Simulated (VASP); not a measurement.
# HRh: equation of state with PBE

HRh:

```xyz
2
Lattice="0.0000 2.0755 2.0755 2.0755 0.0000 2.0755 2.0755 2.0755 0.0000" Properties=species:S:1:pos:R:3 pbc="T T T"
H     0.0000    0.0000    0.0000
Rh    3.1133    3.1133    3.1133
```

The cell was built by a generator and needn't be a form met in nature.

```json
{
  "Program": "VASP 6.6.1",
  "Task": "equation of state",
  "Functional": "PBE",
  "Potentials or basis": "VASP PAW PBE potentials, release 64 (H, Rh_pv)",
  "Cutoff": "520 eV",
  "k mesh": "11 × 11 × 11",
  "Occupations": "fermi-dirac, width 0.05 eV",
  "Spin": "no spin polarisation",
  "Further INCAR settings": "ALGO = Normal; EDIFF = 1e-07; NBANDS = 15"
}
```

```yaml
Equilibrium_volume: 8.91 Å³/atom
Bulk_modulus: 193 GPa
Pressure_derivative_of_the_bulk_modulus: 4.9
```

Energy against volume, from the lowest point:
| volume (Å³/atom) | energy (meV/atom) |
| --- | --- |
| 8.405 | 19.32 |
| 8.583 | 7.71 |
| 8.762 | 1.47 |
| 8.941 | 0.00 |
| 9.120 | 2.76 |
| 9.299 | 9.31 |
| 9.477 | 19.19 |

All runs of the series together: 98 s on 1 thread of AMD EPYC 7R13 Processor (Zen 3) (shared host).
